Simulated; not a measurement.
Level of theory: DFT PBE, scalar-relativistic, plane waves, PAW. Settings: cutoff 420 eV, Γ-centred meshes spaced at most about 0.3 Å⁻¹, and about 0.25 Å⁻¹ or finer for metals (2π included), Gaussian smearing. No spin polarisation.

Temperature and zero-point effects are left out.

Two relaxed structures of Ge2Sb3Se:

A.

```cif
data_structure
_symmetry_space_group_name_H-M 'P6/mmm'
_symmetry_Int_Tables_number 191
_cell_length_a 6.5680
_cell_length_b 6.5680
_cell_length_c 4.5304
_cell_angle_alpha 90.000
_cell_angle_beta 90.000
_cell_angle_gamma 120.000
_cell_volume 169.25
loop_
_atom_site_label
_atom_site_type_symbol
_atom_site_symmetry_multiplicity
_atom_site_Wyckoff_symbol
_atom_site_fract_x
_atom_site_fract_y
_atom_site_fract_z
_atom_site_occupancy
Ge1 Ge 2 c 0.33333 0.66667 0.00000 1
Sb1 Sb 3 g 0.50000 0.00000 0.50000 1
Se1 Se 1 b 0.00000 0.00000 0.50000 1
```

B.

```cif
data_structure
_symmetry_space_group_name_H-M 'I4/mmm'
_symmetry_Int_Tables_number 139
_cell_length_a 5.6278
_cell_length_b 5.6278
_cell_length_c 10.7579
_cell_angle_alpha 90.000
_cell_angle_beta 90.000
_cell_angle_gamma 90.000
_cell_volume 340.73
loop_
_atom_site_label
_atom_site_type_symbol
_atom_site_symmetry_multiplicity
_atom_site_Wyckoff_symbol
_atom_site_fract_x
_atom_site_fract_y
_atom_site_fract_z
_atom_site_occupancy
Ge1 Ge 4 e 0.50000 0.50000 0.23354 1
Sb1 Sb 4 d 0.00000 0.50000 0.25000 1
Sb2 Sb 2 a 0.00000 0.00000 0.00000 1
Se1 Se 2 b 0.50000 0.50000 0.00000 1
```

Question: Which form is favoured at zero pressure, and by what margin per atom?

Answer: A is lower, by 87 meV/atom. A has space group P6/mmm (No. 191), 28.2 Å³/atom and no gap on its mesh; B has space group I4/mmm (No. 139), 28.4 Å³/atom and no gap. Counting Ge or Sb atoms around Se (for each partner element, those within 1.25 times its shortest distance or 1.15 times the sum of covalent radii, where it is the nearest in units of that sum or under 1.3; the shortest distance is added where it exceeds 1.18 times the sum of covalent radii), A has Se 6 from 3.3 Å and B has Se 2. Even the lower one lies +0.36 eV/atom against the reference forms of the elements (uncorrected), so neither is stable at this level. In A, Ge has 6 Sb at 2.95 Å; around Sb lie 4 Ge at 2.95 Å, 2 Se at 3.28 Å and 4 Sb at 3.28 Å; around Se lie 6 Sb at 3.28 Å. In B, Ge has 1 Se at 2.51 Å and 5 Sb at 2.82–2.87 Å; around Sb on a site of symmetry -4m2 lie 4 Ge at 2.82 Å; around Se lie 2 Ge at 2.51 Å; 1 more site not described. Both come from invented guesses. The lowest form computed isn't among them: it has space group P-4m2 (No. 115), 25.8 Å³/atom and lies 156 meV/atom below the best shown.

These runs have no spin–orbit coupling, which can matter for Sb. Cells relaxed within their symmetry can be saddle points. Some structure types and database cells were kept out of the candidates from the start, so a known form may be missing.
